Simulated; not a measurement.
**YGe2Pd2: checking an input**

The cell (5 atoms) is YGe2Pd2 as a generated cell with substituted elements and displaced atoms (not relaxed).

Level of theory: DFT, PBE, PAW, plane waves, scalar-relativistic.

```yaml
crystal:
  lattice:
    - [-0.005698, 4.192001, 0.000145]
    - [4.365114, -0.005698, -0.046879]
    - [2.235633, 2.092978, -4.895012]
  atoms:
    - { symbol: "Y", position: [0.945319, 0.934861, 0.013668] }
    - { symbol: Pd, position: [0.74182, 0.250412, 0.51483] }
    - { symbol: Pd, position: [0.315031, 0.778582, 0.455509] }
    - { symbol: Ge, position: [0.323866, 0.455956, 0.286387] }
    - { symbol: Ge, position: [0.575148, 0.723562, 0.758012] }
hamiltonian:
  xc: pbe
  pseudopotentials: { kind: paw }
basis:
  ecutwfc: 420
kpoints:
  mp_grid: { grid: [6, 6, 5] }
scf:
  occupations: { method: fermi_dirac, width: 0.05 }
  lower_state_search: "off"
  maxiter: 80
output:
  forces: true
  stress: true
```

Launched as:
```sh
dft run input.yaml --threads 2 --pin off --max-ram 5120MiB --backend cpu --events-out ev --progress --plain --runs-dir out
```

Machine: 2 threads of Arm Neoverse V1, with other jobs on the host.

Task: Does the program run this input?

Result: No, it refuses it: YAML parse error: error: line 22 column 3: unknown field `maxiter`, expected one of max_iter, algorithm, n_extra_bands, self_checks, convergence, lower_state_search, omitted_lower_state_checks, lower_solution_reach, mixing, occupations, eigensolver, initial_density, exx [...]

Task: What has to change?

Result: The fault: misspelt key scf.maxiter. The key is scf.max_iter. Without it the same cell converges in 8 iterations, with no gap on the k-mesh.
